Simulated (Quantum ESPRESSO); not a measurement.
Something may be wrong with this Quantum ESPRESSO 7.5 calculation of PrS.

File pw.in:

```
&CONTROL
  calculation = 'scf'
  prefix = 'pwscf'
  outdir = './tmp'
  pseudo_dir = './pseudo'
  tprnfor = .true.
  disk_io = 'nowf'
/
&SYSTEM
  ibrav = 0
  nat = 2
  ntyp = 2
  ecutwfc = 50
  ecutrho = 300
  nbnd = 19
  occupations = 'smearing'
  smearing = 'gaussian'
  nosym = .true.
/
&ELECTRONS
  conv_thr = 8d-08
  electron_maxstep = 60
  mixing_beta = 0.3
  mixing_ndim = 12
/
ATOMIC_SPECIES
Pr   140.9077 Pr.GGA_PBE-JTH.UPF
S     32.0600 S.GGA_PBE-JTH.UPF
CELL_PARAMETERS angstrom
   3.4034008100    0.0000000000    0.0000000000
   0.0000000000    3.4034008100    0.0000000000
   0.0000000000    0.0000000000    3.4034008100
ATOMIC_POSITIONS crystal
Pr     0.0000000000    0.0000000000    0.0000000000
S      0.5000000000    0.5000000000    0.5000000000
K_POINTS automatic
6 6 6 0 0 0
HUBBARD {ortho-atomic}
U Pr-4f 4.0
```

Potentials or basis: JTH 2.0 PBE.

The run is started by

```bash
$ OMP_NUM_THREADS=1 pw.x -in pw.in > pw.out
```

pw.out:

```text
This program is part of the open-source Quantum ESPRESSO suite
     for quantum simulation of materials; please cite
         "P. Giannozzi et al., J. Phys.:Condens. Matter 21 395502 (2009);
         "P. Giannozzi et al., J. Phys.:Condens. Matter 29 465901 (2017);
         "P. Giannozzi et al., J. Chem. Phys. 152 154105 (2020);
     in publications or presentations arising from this work. More details at

 %%%%%%%%%%%%%%%%%%%%%%%%%%%%%%%%%%%%%%%%%%%%%%%%%%%%%%%%%%%%%%%%%%%%%%%%%%%%%%
     Error in routine  set_occupations (1):
      smearing requires a value for gaussian broadening (degauss)
 %%%%%%%%%%%%%%%%%%%%%%%%%%%%%%%%%%%%%%%%%%%%%%%%%%%%%%%%%%%%%%%%%%%%%%%%%%%%%%

     stopping ...
```

Diagnose the run.

The input was rejected before any iteration. The input holds a flaw that was put in on purpose: smearing without a width (occupations = smearing; degauss = left out).

Run time: the PBE+U single point behind this (2 atoms in its input) lasted 0.02 s of wall time on one thread of Arm Neoverse V1. The host was shared, so the time is rough.
